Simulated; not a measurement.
## Is this Si4Sn stable against decomposition?

The calculation used DFT PBE, scalar-relativistic, plane waves, PAW. All cells share a 420 eV cutoff and Γ-centred k meshes spaced at most about 0.3 Å⁻¹ (about 0.25 or finer for metals, 2π included). No spin polarisation.

Formation energies are uncorrected and refer to the elements' standard structures at the same level. The references include grey tin.

These are static total energies at zero pressure.

The only competitors are the elements: no database compound of this system was among the rivals.

The candidate was reached from: a relaxed cell, shaken at random and relaxed again.

```
CELL_PARAMETERS angstrom
1.90364 1.09907 8.30970
-1.90364 1.09907 8.30970
0.00000 -2.19814 8.30970
ATOMIC_POSITIONS crystal
Si 0.74931 0.74931 0.74931
Si 0.45245 0.45245 0.45245
Si 0.54755 0.54755 0.54755
Si 0.25069 0.25069 0.25069
Sn 0.00000 0.00000 0.00000
```

Question: Where does it stand against these competitors?

Answer: Not stable. Its formation energy is 0.195 eV/atom. The lowest competing mixture at this composition is this:

```csv
phase,space group,source,share of atoms,ΔE_f (eV/atom)
Si,-,element,0.8000,-0.0007
Sn,-,element,0.2000,0.000
```

The lowest database cell of Si (-0.0007) lies slightly below the reference, hence the non-zero entry.

The mixture lies at -0.001 eV/atom, and the candidate lies 196 meV/atom above it. The candidate matches no cell in the subsets of the Crystallography Open Database and the Materials Project at hand. It is metastable at best. Whether it is a true minimum wasn't tested by phonons.
